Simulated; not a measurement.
# SrCa2Si6: from a trial structure to a relaxed crystal

Level of theory: DFT PBEsol, scalar-relativistic, plane waves, PAW. Cutoff 420 eV, Γ-centred k mesh, Gaussian smearing, no spin polarisation in the final step.

SrCa2Si6 was placed on the sites of a reported K2ReF6 cell (P-3m1, No. 164), with Sr in place of Re, Ca in place of K, Si in place of F, at a guessed volume.

```
Sr Ca Si
1.0
     6.63117    0.00000    0.00000
    -3.31559    5.74276    0.00000
     0.00000    0.00000    5.20094
Sr Ca Si
1 2 6
Direct
  0.00000 0.00000 0.00000
  0.33333 0.66667 0.30070
  0.66667 0.33333 0.69930
  0.16170 0.83830 0.77240
  0.16170 0.32340 0.77240
  0.67660 0.83830 0.77240
  0.83830 0.16170 0.22760
  0.32340 0.16170 0.22760
  0.83830 0.67660 0.22760
```

Cell and atoms relax at zero pressure; the relaxation can't lower the symmetry of the start. After a coarse first stage the cell is made exact in the group found at 0.06 Å.

The zero of energy is the elements' standard structures at the same level; no fitted shifts are applied.

**Question.** What does it relax into?

**Answer.** It keeps P-3m1 (No. 164), but not the shape of the type it started on. Conventional cell: a = 6.421 Å, c = 5.320 Å. Sr is coordinated by 6 Si at 3.06 Å; Ca is coordinated by 6 Si at 2.99–3.11 Å; Si is coordinated by 4 Si at 2.47–2.59 Å.

```cif
data_structure
_symmetry_space_group_name_H-M 'P-3m1'
_symmetry_Int_Tables_number 164
_cell_length_a 6.4206
_cell_length_b 6.4206
_cell_length_c 5.3199
_cell_angle_alpha 90.000
_cell_angle_beta 90.000
_cell_angle_gamma 120.000
_cell_volume 189.93
loop_
_atom_site_label
_atom_site_type_symbol
_atom_site_symmetry_multiplicity
_atom_site_Wyckoff_symbol
_atom_site_fract_x
_atom_site_fract_y
_atom_site_fract_z
_atom_site_occupancy
Sr1 Sr 1 a 0.00000 0.00000 0.00000 1
Ca1 Ca 2 d 0.33333 0.66667 0.11703 1
Si1 Si 6 i 0.19877 0.80123 0.60356 1
```

**Question.** What are its volume, energy, density and gap?

**Answer.** The volume per atom is 21.10 Å³, the density is 2.94 g/cm³ and the energy over the elements is -0.22 eV/atom. The gap on the 6×6×8 mesh is 0 eV (a metal).

The final run used a 6×6×8 mesh on its 9-atom cell and 0.10 eV smearing. The k mesh leaves about 4 meV/atom of noise in metals. A structure relaxed within its symmetry needn't be a true minimum.

Cost: 3 runs of about 3.3 core-minutes in all, on Arm Neoverse V1 (shared hosts).